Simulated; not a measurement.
# FeH2O2: the cost of one run

Method: DFT PBE, scalar-relativistic, plane waves, PAW.

## 1. The structure to begin with

Symmetry: P-3m1, No. 164, trigonal system. Conventional cell: a = 3.243 Å, b = 3.243 Å, c = 4.486 Å, α = 90.00°, β = 90.00°, γ = 120.00°. Around Fe (site symmetry -3m) lie 6 O at 2.13 Å. H (site symmetry 3m) has 1 O at 0.97 Å as nearest neighbours. O (site symmetry 3m) has 1 H at 0.97 Å as nearest neighbours.

As a file:

```
Fe H O
1.0
     3.24334    0.00000    0.00000
    -1.62167    2.80882    0.00000
     0.00000    0.00000    4.48560
Fe H O
1 2 2
Cartesian
  0.0000 0.0000 0.0000
  0.0000 1.8725 2.4978
  1.6217 0.9363 1.9878
  0.0000 1.8725 3.4643
  1.6217 0.9363 1.0213
```

This is candidate A: structure listed in a database for this formula (P-3m1, No. 164).

(A quick probe on a coarse mesh, which set the mesh and smearing, is not shown.)

## 3. The relaxation (candidate A)

Input file input.yaml:

```yaml
crystal:
  lattice:
    - [3.2433433422, 0.0, 0.0]
    - [-1.6216716711, 2.8088177275, 0.0]
    - [0.0, 0.0, 4.4856041235]
  atoms:
    - { symbol: Fe, position: [0.0, 0.0, 0.0], spin: 3.77 }
    - { symbol: H, position: [0.33333333, 0.66666667, 0.55685685] }
    - { symbol: H, position: [0.66666667, 0.33333333, 0.44314315] }
    - { symbol: O, position: [0.33333333, 0.66666667, 0.77231656] }
    - { symbol: O, position: [0.66666667, 0.33333333, 0.22768344] }
basis:
  ecutwfc: 420
kpoints:
  mp_grid: { grid: [12, 12, 8] }
hamiltonian:
  xc: pbe
scf:
  occupations: { method: gaussian, width: 0.02 }
output:
  forces: true
  stress: true
  eigenvalues: true
  populations: true
magnetization:
  spin_polarized: true
relax:
  adjacent_minimum: "off"
  f_tol: 0.01
  max_steps: 80
  cell: { stress_tol: 0.05 }
```

Command:

```
> dft run input.yaml --threads 1 --pin off --max-ram 2560MiB --backend cpu --events-out ev --progress --plain --runs-dir out
```

**Question.** How long does this run take on 1 thread of Arm Neoverse V2, shared host, and how much memory does it need?

About 2.3 min, with a peak of 0.47 GiB.
